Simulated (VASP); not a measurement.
# Cd, equation of state: which settings are enough?

Cd, Fm-3m (no. 225), 1 atom in the cell. PBE; PAW potentials Cd (PBE set). VASP 6.6.1.

Wanted: equilibrium volume within 2.5 %; bulk modulus within 12.5 %.

What the run is for: choice of potentials; Volumes (times the given one): 0.91, 0.94, 0.97, 1, 1.03, 1.06, 1.09.

## Potentials and cutoff

| Potentials and cutoff | Equilibrium volume (Å³/atom) | Bulk modulus (GPa) |
|---|---|---|
| Cd_sv_GW, ENCUT 580 | 22.93 | 37.89 |
| Cd, ENCUT 450 | 23.03 | 37.73 |
| Cd_GW, ENCUT 450 | 22.87 | 38.32 |

Chosen: Cd, ENCUT 450; it ran faster than the first row here, though the host's load varied.

## All choices together

| Input | Equilibrium volume (Å³/atom) | Bulk modulus (GPa) |
|---|---|---|
| chosen settings | 23.03 | 37.73 |
| reference settings throughout | 22.93 | 37.89 |

The tolerance is met.

## The input

INCAR:
```
SYSTEM = Cd
GGA = PE
ISMEAR = 1
SIGMA = 0.1
LWAVE = .FALSE.
LCHARG = .FALSE.
ISIF = 2
NSW = 0
ENCUT = 450
PREC = Accurate
LASPH = .TRUE.
LREAL = .FALSE.
ALGO = Normal
EDIFF = 1E-7
NELM = 120
GGA_COMPAT = .FALSE.
```

KPOINTS:
```
k-points
0
Gamma
  13 13 13
```

POSCAR.step1:
```
Cd
1.0
    0.0000000000      2.1495026919      2.1495026919
    2.1495026919      0.0000000000      2.1495026919
    2.1495026919      2.1495026919      0.0000000000
Cd
1
Direct
    0.0000000000      0.0000000000      0.0000000000
```

POSCAR.step2:
```
Cd
1.0
    0.0000000000      2.1728686822      2.1728686822
    2.1728686822      0.0000000000      2.1728686822
    2.1728686822      2.1728686822      0.0000000000
Cd
1
Direct
    0.0000000000      0.0000000000      0.0000000000
```

POSCAR.step3:
```
Cd
1.0
    0.0000000000      2.1957426650      2.1957426650
    2.1957426650      0.0000000000      2.1957426650
    2.1957426650      2.1957426650      0.0000000000
Cd
1
Direct
    0.0000000000      0.0000000000      0.0000000000
```

POSCAR.step4:
```
Cd
1.0
    0.0000000000      2.2181497500      2.2181497500
    2.2181497500      0.0000000000      2.2181497500
    2.2181497500      2.2181497500      0.0000000000
Cd
1
Direct
    0.0000000000      0.0000000000      0.0000000000
```

POSCAR.step5:
```
Cd
1.0
    0.0000000000      2.2401130571      2.2401130571
    2.2401130571      0.0000000000      2.2401130571
    2.2401130571      2.2401130571      0.0000000000
Cd
1
Direct
    0.0000000000      0.0000000000      0.0000000000
```

POSCAR.step6:
```
Cd
1.0
    0.0000000000      2.2616539272      2.2616539272
    2.2616539272      0.0000000000      2.2616539272
    2.2616539272      2.2616539272      0.0000000000
Cd
1
Direct
    0.0000000000      0.0000000000      0.0000000000
```

POSCAR.step7:
```
Cd
1.0
    0.0000000000      2.2827921049      2.2827921049
    2.2827921049      0.0000000000      2.2827921049
    2.2827921049      2.2827921049      0.0000000000
Cd
1
Direct
    0.0000000000      0.0000000000      0.0000000000
```

Commands (each step's output is kept before the next begins):
```
cat potpaw_PBE.64/Cd/POTCAR > POTCAR
cp POSCAR.step1 POSCAR
mpirun -np 1 vasp_std > vasp.out
cp POSCAR.step2 POSCAR
mpirun -np 1 vasp_std > vasp.out
cp POSCAR.step3 POSCAR
mpirun -np 1 vasp_std > vasp.out
cp POSCAR.step4 POSCAR
mpirun -np 1 vasp_std > vasp.out
cp POSCAR.step5 POSCAR
mpirun -np 1 vasp_std > vasp.out
cp POSCAR.step6 POSCAR
mpirun -np 1 vasp_std > vasp.out
cp POSCAR.step7 POSCAR
mpirun -np 1 vasp_std > vasp.out
```

Limits: Total energies under different potentials can't be compared; the cell and the gap can.

The chosen input took VASP 6.6.1 47 s on 1 core (AMD EPYC 9R45 (Zen 5)), a shared host.
